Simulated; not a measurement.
These are results of DFT PBE, scalar-relativistic, plane waves, PAW, not measurements. Settings: cutoff 420 eV, Γ-centred meshes spaced at most about 0.3 Å⁻¹, and about 0.25 Å⁻¹ or finer for metals (2π included), Gaussian smearing. Collinear spin in cells that started with moments and kept them past the coarse steps, no spin elsewhere.

Each of these unrelaxed guesses is relaxed in cell and atoms within its symmetry. A guess keeps its type if space group and coordination stay and the shape of the cell changes little (axis ratios within about 15 %, angles within 6°); the volume may change.

1. Zn2SiN3 (collinear spin from parallel moments)

```
Zn Si N
1.0
     3.01710   -3.06916    0.00000
     3.01710    3.06916    0.00000
     0.00000    0.00000    4.14755
Zn Si N
2 1 3
Direct
  0.23052 0.76948 0.50000
  0.76948 0.23052 0.50000
  0.00000 0.00000 0.00000
  0.00000 0.50000 0.50000
  0.50000 0.00000 0.50000
  0.00000 0.00000 0.50000
```

2. Y2Lu3F

```
Y Lu F
1.0
     4.29065    0.00000    0.00000
    -2.14533    3.71581    0.00000
     0.00000    0.00000    8.52404
Y Lu F
2 3 1
Direct
  0.00000 0.00000 0.24507
  0.00000 0.00000 0.75493
  0.33333 0.66667 0.50000
  0.66667 0.33333 0.00000
  0.66667 0.33333 0.50000
  0.33333 0.66667 0.00000
```

3. AlClF2

```
Al Cl F
1.0
     4.03167    0.00000    0.00000
     0.00000    4.03167    0.00000
     0.00000    0.00000    4.49297
Al Cl F
1 1 2
Direct
  0.50000 0.50000 0.00000
  0.00000 0.00000 0.00000
  0.50000 0.50000 0.66165
  0.50000 0.50000 0.33835
```

4. Al2BN

```
Al B N
1.0
     3.22698    0.00000    0.00000
     0.00000    3.22698    0.00000
     0.00000    0.00000    4.56046
Al B N
2 1 1
Direct
  0.00000 0.00000 0.50000
  0.50000 0.50000 0.00000
  0.50000 0.50000 0.50000
  0.00000 0.00000 0.00000
```

5. Zn2CdO3

```
Zn Cd O
1.0
    -1.68025    1.68025    7.12872
     1.68025   -1.68025    7.12872
     1.68025    1.68025   -7.12872
Zn Cd O
2 1 3
Direct
  0.83333 0.83333 0.00000
  0.16667 0.16667 0.00000
  0.50000 0.50000 0.00000
  0.41667 0.91667 0.50000
  0.08333 0.58333 0.50000
  0.75000 0.25000 0.50000
```

Problem. Which guesses survive the relaxation?

Solution. Guesses 4 and 5 keep their type.

| guess | kept | start group | end group | V start (Å³/atom) | V end | b/a and c/a, end over start | nearest neighbours start | nearest neighbours end |
| --- | --- | --- | --- | --- | --- | --- | --- | --- |
| 1 | no | Cmmm | Cmmm | 12.8 | 26.2 | 1.87, 0.68 | N 2, Si 2, Zn 3 | N 2, Si 2, Zn 2 |
| 2 | no | P-6m2 | P-6m2 | 22.7 | 27.9 | 1.00, 0.62 | F 3, Lu 3, Y 12 | F 11, Lu 11, Y 14 |
| 3 | no | P4/mmm | P4/mmm | 18.3 | 22.3 | 1.00, 1.60 | Al 2, Cl 12, F 2 | Al 2, Cl 4, F 1 |
| 4 | yes | P4/mmm | P4/mmm | 11.9 | 10.1 | 1.00, 1.03 | Al 6, B 6, N 6 | Al 6, B 6, N 6 |
| 5 | yes | I-4m2 | I-4m2 | 13.4 | 13.7 | 1.00, 1.02 | Cd 4, O 4, Zn 4 | Cd 4, O 4, Zn 4 |

Neighbours count within 15 % of an atom's shortest distance; end groups are read at 0.02 Å (0.05 Å in metals).

Weakly bound directions are ill-defined at this level, which has no dispersion term (Zn2SiN3 Cmmm, AlClF2 P4/mmm). A magnetic state wasn't ruled out in cells without spin, among them Y2Lu3F P-6m2. The magnetic state reached may not be the lowest. Cells relaxed within their symmetry can be saddle points.

Timing: 5 of the runs behind this (PBE cell relaxation; inputs of 4 to 6 atoms) needed 28 s to 11 min of wall time each (median 3.5 min), on one thread of Arm Neoverse V1 or Arm Neoverse V2. Launch command: `dft run input.yaml --threads 1 --pin off --max-ram 2560MiB --backend cpu --events-out ev --progress --plain --runs-dir out`. The hosts were shared with other jobs. The program was a development build.
